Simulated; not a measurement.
## Equation of state of aluminium, bcc

Method: DFT, PBEsol, plane waves (420 eV) with PAW, scalar-relativistic. (PAW data from PBE, frozen cores regenerated.)

The cell is scaled uniformly from the relaxed one, with fractional coordinates and shape fixed. Energies are extrapolated to zero smearing, pressures are those at the given smearing. Magnetic state: spin not included.

| V (Å³/atom) | E − E₀ (meV/atom) | P (GPa) |
| --- | --- | --- |
| 14.610 | 65.6 | 12.14 |
| 15.274 | 26.4 | 7.14 |
| 15.938 | 5.7 | 3.12 |
| 16.602 | 0.0 | -0.12 |
| 17.266 | 6.3 | -2.72 |
| 17.931 | 22.3 | -4.82 |
| 18.595 | 46.1 | -6.51 |

Fit a third-order Birch-Murnaghan equation.

V₀ = 16.56 Å³/atom, B₀ = 73 GPa, B₀′ = 4.4.

Timing: 7 timed runs behind this (PBEsol equation of state) took 0.55 to 0.75 s of wall time each (median 0.6 s), on 2 threads of Arm Neoverse V1. The hosts were shared with other jobs. The program was a development build.
